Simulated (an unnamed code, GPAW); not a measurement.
# Geometry or basis: what sets the conductance of furan-2,5-dithiol between two Pd chains, part 2 of 3

Aim: the conductance of furan-2,5-dithiol between two Pd chains after relaxation, and whether geometry, basis or functional moves it most.

GPAW 26.7.0 and the unnamed code; unnamed-code plane waves; relaxation of the junction with the lead ends held; PAW set soft_1 (the session's first sound run).

So far, transmission at the Fermi level (one spin): step 3 (plane-wave reference (PBE)) 0.0647. Also open channels of the lead at the Fermi level (one spin): step 3 4.

**4. Double-zeta polarised basis**

The script solves lead and junction separately, takes H and S in the orbital basis, and joins semi-infinite leads through their self-energies; the dzp basis is the working standard.

This step: GPAW LCAO, PAW setups; Landauer transmission from Green's functions with principal layers (ASE), zero bias (GPAW 26.7.0).

Contents of run.py:

```python
import json
import numpy as np
from ase import Atoms
from ase.transport.calculators import TransportCalculator
from gpaw import GPAW, FermiDirac
from gpaw.lcao.tools import get_lcao_hamiltonian
from scipy.linalg import eigh

# The junction with lead layers at both ends, along the third cell vector
device = Atoms(
    ['Pd', 'Pd', 'Pd', 'Pd', 'Pd', 'Pd', 'Pd', 'Pd', 'S', 'C', 'O', 'H', 'C', 'C', 'C', 'S', 'H', 'Pd', 'Pd', 'Pd', 'Pd', 'Pd', 'Pd', 'Pd', 'Pd'],
    positions=[
        [7.05357, 4.50000, 1.25000],
        [7.05357, 4.50000, 3.75000],
        [7.05357, 4.50000, 6.25000],
        [7.05357, 4.50000, 8.75000],
        [7.05357, 4.50000, 11.25000],
        [7.05357, 4.50000, 13.75000],
        [6.43424, 4.42932, 16.19069],
        [7.28289, 4.41520, 18.68697],
        [5.58289, 4.40277, 20.07953],
        [5.71568, 4.43103, 21.76314],
        [6.86275, 4.42273, 22.52543],
        [3.55922, 4.47365, 22.29226],
        [4.58906, 4.46577, 22.63355],
        [6.47438, 4.46040, 23.87194],
        [5.05926, 4.48376, 23.92661],
        [7.66526, 4.46822, 25.06441],
        [4.49191, 4.50648, 24.85123],
        [6.98861, 4.83407, 27.15381],
        [7.27058, 3.73347, 29.47551],
        [7.05357, 4.50000, 31.86419],
        [7.05357, 4.50000, 34.36419],
        [7.05357, 4.50000, 36.86419],
        [7.05357, 4.50000, 39.36419],
        [7.05357, 4.50000, 41.86419],
        [7.05357, 4.50000, 44.36419]],
    cell=[[14.10715, 0.0, 0.0], [0.0, 9.0, 0.0], [0.0, 0.0, 45.61419]],
    pbc=True)

# One principal layer of the lead: the first 5 atoms of the device
lead = Atoms(
    ['Pd', 'Pd', 'Pd', 'Pd', 'Pd'],
    positions=[
        [7.05357, 4.50000, 1.25000],
        [7.05357, 4.50000, 3.75000],
        [7.05357, 4.50000, 6.25000],
        [7.05357, 4.50000, 8.75000],
        [7.05357, 4.50000, 11.25000]],
    cell=[[14.10715, 0.0, 0.0], [0.0, 9.0, 0.0], [0.0, 0.0, 12.5]],
    pbc=True)

settings = dict(mode='lcao', basis='dzp', xc='PBE', h=0.18,
                occupations=FermiDirac(0.1), maxiter=250,
                mixer=dict(beta=0.1, nmaxold=8, weight=100.0),
                convergence=dict(density=0.0001))
energies = np.arange(-2, 2 + 1e-9, 0.025)
eta = 0.0001
n1, n2 = 1, 1
# k and -k transmit alike, so half of the mesh across the current serves
mesh = [(i, j) for i in range(n1) for j in range(n2) if (i, j) <= (-i % n1, -j % n2)]
weights = np.array([1 if (i, j) == (-i % n1, -j % n2) else 2 for i, j in mesh]) / (n1 * n2)


def ground_state(atoms, size, txt):
    atoms.calc = GPAW(kpts={'size': size, 'gamma': True}, symmetry={'tolerance': 1e-3}, txt=txt, **settings)
    atoms.get_potential_energy()
    return atoms.calc.get_fermi_level()


def blocks(atoms, fermi, points, nz, cells):
    """H - E_F S and S between cell 0 and the cells above it, at each point across the current."""
    kz = np.arange(nz) / nz
    calc = atoms.calc.fixed_density(kpts=[(*k, z) for k in points for z in kz], symmetry='off', txt=None)
    H, S = get_lcao_hamiltonian(calc)
    H = (H - fermi * S).reshape(len(H), len(points), nz, *S.shape[1:])
    S = S.reshape(H.shape[1:])
    phases = [np.exp(-2j * np.pi * kz * R) / nz for R in cells]
    return [(np.einsum('skzij,z->ksij', H, p), np.einsum('kzij,z->kij', S, p)) for p in phases]


def pair(a, b):
    return np.block([[a, b], [b.T.conj(), a]])


def count_channels(h, s, cells, nk=240):
    """Half the number of times that the lead's bands cross each energy, unfolded to its shortest repeat."""
    b = len(h) // cells
    bands = []
    for k in (np.arange(nk + 1) + 0.5) / nk:
        hk, sk = h[:b, :b].copy(), s[:b, :b].copy()
        for R in range(1, cells):
            phase, block = np.exp(2j * np.pi * k * R), slice(R * b, (R + 1) * b)
            hk += h[:b, block] * phase + (h[:b, block] * phase).T.conj()
            sk += s[:b, block] * phase + (s[:b, block] * phase).T.conj()
        w, u = eigh(sk)
        x = u[:, w > 1e-5] / w[w > 1e-5]**0.5  # drop near-dependent combinations
        bands.append(np.r_[eigh(x.T.conj() @ hk @ x, eigvals_only=True), [1e9] * (w <= 1e-5).sum()])
    below = np.array(bands)[:, :, None] < energies
    return (below[1:] != below[:-1]).sum((0, 1)) / 2


fermi_lead = ground_state(lead, (1, 1, 9), 'lead.txt')
fermi_device = ground_state(device, (1, 1, 2), 'device.txt')
T, channels, eigen, tail, misfit, shifts = [], [], [], 0.0, 0.0, []
for first in range(0, len(mesh), 177):
    points = [(i / n1, j / n2) for i, j in mesh[first:first + 177]]
    (H0k, S0k), (H1k, S1k), (H2k, _) = blocks(lead, fermi_lead, points, 5, range(3))
    [(Hk, Sk)] = blocks(device, fermi_device, points, 2, [0])
    tail = max(tail, abs(H2k).max())
    for H0, S0, H1, S1, H, S in zip(H0k, S0k, H1k, S1k, Hk, Sk):
        n = len(S0)
        # Shift the lead onto the potential of the device's first layer
        shift = ((H[:, 0, 0] - H0[:, 0, 0]) / S0[0, 0]).real.mean()
        shifts.append(shift)
        misfit = max(misfit, abs(H[:, :n, :n] - H0 - shift * S0).max())
        Tk, Ck, Ek = [], [], []
        for s in range(len(H)):
            t = s % len(H0)  # a lead without moments serves both spins
            h1, s1 = pair(H0[t] + shift * S0, H1[t] + shift * S1), pair(S0, S1)
            leads = dict(h1=h1, s1=s1, energies=energies, eta=eta, eta1=eta, eta2=eta)
            calc = TransportCalculator(h=H[s], s=S, eigenchannels=3, **leads)
            Tk.append(calc.get_transmission())
            Ek.append(np.sort(calc.eigenchannels_ne, axis=0)[::-1])
            Ck.append(count_channels(h1, s1, 10))
        T.append(Tk)
        channels.append(Ck)
        eigen.append(Ek)
T, channels = np.array(T), np.array(channels)
mean, open_channels = np.einsum('kse,k->se', T, weights), np.einsum('kse,k->se', channels, weights)

print(f'basis functions: device {len(S)}, principal layer {n}')
print(f'Fermi level: lead {fermi_lead:.4f} eV, device {fermi_device:.4f} eV; lead shifted by {np.mean(shifts):.4f} eV')
print(f'largest coupling past the next layer {tail:.2e} eV, largest misfit of the first layer {misfit:.3f} eV')
print('  E-E_F (eV)   ' + 'T (one spin)  channels')
for e, t, c in zip(energies, mean.T, open_channels.T):
    print(f'{e:10.3f}  ', *[f'{x:11.4e}' for x in t], *[f'{x:9.4f}' for x in c])

kT = 8.617333e-5 * 300
fine = np.linspace(energies[0], energies[-1], 4001)
both = np.exp(np.interp(fine, energies, np.log(np.maximum(mean.sum(0) * 2 / len(mean), 1e-30))))
fermi = lambda mu: 1 / (1 + np.exp(np.clip((fine - mu) / kT, -200, 200)))
slope = fermi(0) * (1 - fermi(0)) / kT
G = np.trapezoid(both * slope, fine) / 2
seebeck = -np.trapezoid(both * slope * fine, fine) / (2 * G * 300) * 1e6
print(f'conductance at 300 K: {G:.5g} G0 a cell; thermopower {seebeck:.4g} uV/K')
bias = [0.1, 0.2, 0.5, 1.0, 1.5, 2.0]
current = [38.74 * np.trapezoid(both * (fermi(V / 2) - fermi(-V / 2)), fine) for V in bias]
for V, I in zip(bias, current):
    print(f'current from the zero-bias T(E) at {V} V: {I:.5g} uA')
zero = abs(energies).argmin()
json.dump(dict(energies=energies.tolist(), T=mean.tolist(), channels=open_channels.tolist(), G=G, seebeck=seebeck,
               bias=bias, current=current, tail=tail, misfit=misfit, shift=np.mean(shifts), n_device=len(S), n_lead=n,
               fermi=[fermi_lead, fermi_device], energy=device.get_potential_energy(),
               moments=device.get_magnetic_moments().tolist(), mesh=mesh, weights=weights.tolist(),
               T_k=T[:, :, zero].tolist(), eigen=np.array(eigen[0]).tolist()), open('result.json', 'w'))
```

Command:

```
$ OMP_NUM_THREADS=1 OPENBLAS_NUM_THREADS=1 python run.py
```

Numbers from this step:

| Item | Value |
| --- | --- |
| conductance | 0.05693 G₀ |
| largest coupling past the next principal layer | 1.07e-4 eV |
| largest misfit of the first principal layer | 0.02941 eV |
| shift that aligns the lead | -0.002467 eV |
| basis functions of the junction | 533 |
| basis functions of a principal layer | 135 |
| transmission at the Fermi level (one spin) | 0.05876 |

One spin. Transmission, zone mean against energy, zero at the Fermi level:

```
energy (eV)  transmission, zone mean
     -2.000                   0.0359
     -1.900                   0.0819
     -1.800                    0.195
     -1.700                    0.304
     -1.600                    0.347
     -1.500                    0.402
     -1.400                    0.446
     -1.375                    0.447
     -1.300                    0.402
     -1.200                    0.237
     -1.100                   0.0865
     -1.000                   0.0379
     -0.900                   0.0947
     -0.825                    0.438
     -0.800                    0.311
     -0.700                    0.161
     -0.600                    0.188
     -0.500                    0.218
     -0.450                    0.967
     -0.400                    0.417
     -0.300                    0.213
     -0.200                   0.0832
     -0.100                   0.0708
      0.000                   0.0588
      0.100                   0.0287
      0.200                   3.0e-4
      0.275                    0.105
      0.300                   0.0479
      0.400                  0.00262
      0.500                  0.00116
      0.600                   7.3e-4
      0.700                   5.2e-4
      0.800                   4.0e-4
      0.900                   3.3e-4
      1.000                   2.8e-4
      1.100                   2.5e-4
      1.200                   2.2e-4
      1.300                   2.1e-4
      1.400                   2.0e-4
      1.500                   2.0e-4
      1.600                   2.0e-4
      1.700                   2.1e-4
      1.800                   2.3e-4
      1.900                   2.6e-4
      2.000                   3.1e-4
```

Crossings of the lead's bands, unfolded to its shortest repeat. Table of open channels, zone mean by energy, zero at the Fermi level:

energy (eV), open channels, zone mean and a bar from the least value:
```
   -2.000       3.00 ###############
   -1.900       3.00 ###############
   -1.800       3.00 ###############
   -1.700       3.00 ###############
   -1.600       3.00 ###############
   -1.500       3.00 ###############
   -1.400       3.00 ###############
   -1.300       3.00 ###############
   -1.200       3.00 ###############
   -1.100       3.00 ###############
   -1.000       5.00 ##############################
   -0.900       5.00 ##############################
   -0.800       5.00 ##############################
   -0.700       5.00 ##############################
   -0.600       5.00 ##############################
   -0.500       5.00 ##############################
   -0.400       4.00 ######################
   -0.300       4.00 ######################
   -0.200       4.00 ######################
   -0.100       4.00 ######################
    0.000       4.00 ######################
    0.100       4.00 ######################
    0.200       1.00 
    0.300       1.00 
    0.400       1.00 
    0.500       1.00 
    0.600       1.00 
    0.700       1.00 
    0.800       1.00 
    0.900       1.00 
    1.000       1.00 
    1.100       1.00 
    1.200       1.00 
    1.300       1.00 
    1.400       1.00 
    1.500       1.00 
    1.600       1.00 
    1.700       1.00 
    1.800       1.00 
    1.900       1.00 
    2.000       1.00
```

Not self-consistent under bias; the bias window is split evenly. Current through one cell, from the zero-bias transmission against bias:

```
bias (V)  current through one cell, from the zero-bias transmission (μA)
   0.100                                                           0.435
   0.200                                                           0.831
   0.500                                                            2.00
   1.000                                                            8.94
   1.500                                                            12.8
   2.000                                                            16.1
```

The transmission of the three most open eigenchannels by energy, zero at the Fermi level:

```
energy (eV)  channel 1  channel 2  channel 3
     -2.000     0.0330    0.00287     7.7e-6
     -1.900     0.0766    0.00534     1.5e-5
     -1.800      0.186    0.00918     2.7e-5
     -1.700      0.289     0.0144     4.4e-5
     -1.600      0.326     0.0210     6.6e-5
     -1.500      0.373     0.0292     9.1e-5
     -1.400      0.410     0.0361     1.2e-4
     -1.300      0.367     0.0358     1.5e-4
     -1.200      0.208     0.0283     1.8e-4
     -1.100     0.0689     0.0174     2.2e-4
     -1.000     0.0332    0.00437     3.1e-4
     -0.900     0.0729     0.0215     1.7e-4
     -0.800      0.290     0.0207     2.4e-4
     -0.700      0.147     0.0132     2.5e-4
     -0.600      0.172     0.0166     1.4e-4
     -0.500      0.200     0.0177     5.2e-5
     -0.400      0.391     0.0258     8.4e-5
     -0.300      0.193     0.0199     2.6e-4
     -0.200     0.0752    0.00755     3.8e-4
     -0.100     0.0659    0.00452     3.7e-4
      0.000     0.0557    0.00285     2.6e-4
      0.100     0.0273    0.00132     8.4e-5
      0.200     3.0e-4    3.8e-10    4.7e-11
      0.300     0.0479    5.8e-10          0
      0.400    0.00262    6.2e-10          0
      0.500    0.00116    6.5e-10          0
      0.600     7.3e-4    6.8e-10          0
      0.700     5.2e-4    7.1e-10          0
      0.800     4.0e-4    7.3e-10          0
      0.900     3.3e-4    7.6e-10          0
      1.000     2.8e-4    7.9e-10          0
      1.100     2.5e-4    8.2e-10          0
      1.200     2.2e-4    8.5e-10          0
      1.300     2.1e-4    8.8e-10          0
      1.400     2.0e-4    9.1e-10          0
      1.500     2.0e-4    9.4e-10          0
      1.600     2.0e-4    9.6e-10          0
      1.700     2.1e-4    9.8e-10          0
      1.800     2.3e-4    9.9e-10          0
      1.900     2.6e-4     1.0e-9          0
      2.000     3.1e-4    9.9e-10          0
```

At the Fermi level T is 0.0588 against 0.0647 in plane waves. Couplings past the next layer reach 1.1e-4 eV, small enough to drop; the matrix elements of the cell's first layer differ from the bulk lead's by up to 0.029 eV. That layer keeps its own values in the calculation, and only beyond it is the lead taken as perfect. The Fermi levels of lead and junction count from different zeros of potential, one for each periodic cell; with both set to zero, the small remaining shift is what aligns them. By hand: G = 0.05693 × 77.48 μS = 4.41 μS, a resistance of 227 kΩ; at 0.1 V a linear junction would pass 0.441 μA, and the integral over the bias window gives 0.435 μA.

**5. Single-zeta polarised basis**

The second zeta is dropped, the polarisation orbitals stay.

Edit run.py of step 4 so:

```diff
@@ -52,3 +52,3 @@
 
-settings = dict(mode='lcao', basis='dzp', xc='PBE', h=0.18,
+settings = dict(mode='lcao', basis='szp(dzp)', xc='PBE', h=0.18,
                 occupations=FermiDirac(0.1), maxiter=250,
```

Numbers from this step:

| Item | Value |
| --- | --- |
| conductance | 0.03499 G₀ |
| largest coupling past the next principal layer | 1.09e-4 eV |
| largest misfit of the first principal layer | 0.03912 eV |
| shift that aligns the lead | -4.26e-4 eV |
| basis functions of the junction | 311 |
| basis functions of a principal layer | 75 |
| transmission at the Fermi level (one spin) | 0.04065 |

One spin. Transmission, zone mean against energy, zero at the Fermi level:

energy (eV), transmission, zone mean and a bar:
```
   -2.000      0.063 ###
   -1.800      0.210 ##########
   -1.600      0.255 ############
   -1.450      0.334 ################
   -1.400      0.324 ###############
   -1.200      0.080 ####
   -1.000      0.101 #####
   -0.900      0.351 #################
   -0.800      0.160 ########
   -0.600      0.189 #########
   -0.550      0.631 ##############################
   -0.400      0.172 ########
   -0.325      0.290 ##############
   -0.200      0.076 ####
    0.000      0.041 ##
    0.200      0.078 ####
    0.400      0.002 
    0.600      0.001 
    0.800      0.001 
    1.000      0.001 
    1.200      0.001 
    1.400      0.001 
    1.600      0.001 
    1.800      0.001 
    2.000      0.001
```

The conductance, 0.0350 G₀, lies 39 % below that of the dzp run. At 0.125 eV T drops to or jumps from 4.3e-6 where the lead's channel count changes: a band edge of the lead lies in the thermal window, and enters the average.

**6. GPAW, sz: basis = "sz(dzp)"**

One function for each valence shell of the setup, as for a first survey of a large system.

Edit run.py of step 5 so:

```diff
@@ -52,3 +52,3 @@
 
-settings = dict(mode='lcao', basis='szp(dzp)', xc='PBE', h=0.18,
+settings = dict(mode='lcao', basis='sz(dzp)', xc='PBE', h=0.18,
                 occupations=FermiDirac(0.1), maxiter=250,
```

Numbers from this step:

* conductance: 0.05510 G₀
* largest coupling past the next principal layer: 1.08e-4 eV
* largest misfit of the first principal layer: 0.02299 eV
* shift that aligns the lead: -9.50e-4 eV
* basis functions of the junction: 222
* basis functions of a principal layer: 60
* transmission at the Fermi level (one spin): 0.06397

The conductance, 0.0551 G₀, lies 3.2 % below that of the dzp run. At 0.1 eV T drops to or jumps from 1.4e-5 where the lead's channel count changes: a band edge of the lead lies in the thermal window, and enters the average.

**7. RPBE in the dzp basis: xc = "RPBE"**

Back in the dzp basis, the functional changes from PBE to RPBE, to set the spread between functionals beside that between bases.

Edit run.py of step 6 so:

```diff
@@ -52,3 +52,3 @@
 
-settings = dict(mode='lcao', basis='sz(dzp)', xc='PBE', h=0.18,
+settings = dict(mode='lcao', basis='dzp', xc='RPBE', h=0.18,
                 occupations=FermiDirac(0.1), maxiter=250,
```

Numbers from this step:

| Quantity | Value |
| --- | --- |
| conductance | 0.05595 G₀ |
| largest coupling past the next principal layer | 1.02e-4 eV |
| largest misfit of the first principal layer | 0.02845 eV |
| shift that aligns the lead | -0.002894 eV |
| basis functions of the junction | 533 |
| basis functions of a principal layer | 135 |
| transmission at the Fermi level (one spin) | 0.05816 |

The conductance, 0.0560 G₀, lies 1.7 % below that of the dzp run.

**8. The structure as built: geometry = "as built"**

The dzp basis with PBE on the structure as first built shows what the relaxation was worth.

Edit run.py of step 7 so:

```diff
@@ -18,15 +18,15 @@
         [7.05357, 4.50000, 13.75000],
-        [6.43424, 4.42932, 16.19069],
-        [7.28289, 4.41520, 18.68697],
-        [5.58289, 4.40277, 20.07953],
-        [5.71568, 4.43103, 21.76314],
-        [6.86275, 4.42273, 22.52543],
-        [3.55922, 4.47365, 22.29226],
-        [4.58906, 4.46577, 22.63355],
-        [6.47438, 4.46040, 23.87194],
-        [5.05926, 4.48376, 23.92661],
-        [7.66526, 4.46822, 25.06441],
-        [4.49191, 4.50648, 24.85123],
-        [6.98861, 4.83407, 27.15381],
-        [7.27058, 3.73347, 29.47551],
+        [7.05357, 4.50000, 16.25000],
+        [7.05357, 4.50000, 18.75000],
+        [4.99344, 4.49998, 19.94174],
+        [5.25702, 4.49998, 21.65911],
+        [6.51031, 4.49999, 22.19377],
+        [3.25000, 4.49999, 22.54880],
+        [4.32395, 4.49999, 22.67352],
+        [6.38757, 4.49999, 23.55228],
+        [5.04989, 4.50000, 23.89039],
+        [7.77890, 4.49999, 24.59740],
+        [4.64239, 4.50001, 24.89146],
+        [7.05357, 4.50000, 26.86419],
+        [7.05357, 4.50000, 29.36419],
         [7.05357, 4.50000, 31.86419],
@@ -52,3 +52,3 @@
 
-settings = dict(mode='lcao', basis='dzp', xc='RPBE', h=0.18,
+settings = dict(mode='lcao', basis='dzp', xc='PBE', h=0.18,
                 occupations=FermiDirac(0.1), maxiter=250,
```

This step gave:

```
conductance                                    : 0.3801 G₀
largest coupling past the next principal layer : 1.07e-4 eV
largest misfit of the first principal layer    : 0.01403 eV
shift that aligns the lead                     : -0.002284 eV
transmission at the Fermi level (one spin)     : 0.4018
```

The conductance, 0.380 G₀, lies a factor of 6.7 above that of the dzp run.

**9. All levels side by side**

Times are wall times on the hardware named with each run. The series side by side:

```
no.       run  conductance (G₀)     time  memory (GiB)
  1    pw PBE           0.06279    2.3 h           6.7
  2       dzp           0.05693        –             –
  3       szp           0.03499        –             –
  4        sz           0.05510        –             –
  5  dzp RPBE           0.05595        –             –
  6   asbuilt            0.3801        –             –
```

(Continued in part 3 of 3.)

[Logs are printed without paths, hosts, clocks, repeated set-up lines and the standing remarks that a program may print on its own settings, such as how far it seeks lower states.]

[Hosts, paths, dates, database ids (printed as entryN), source tags and the programs' standing remarks are cut or masked in the printed files.]
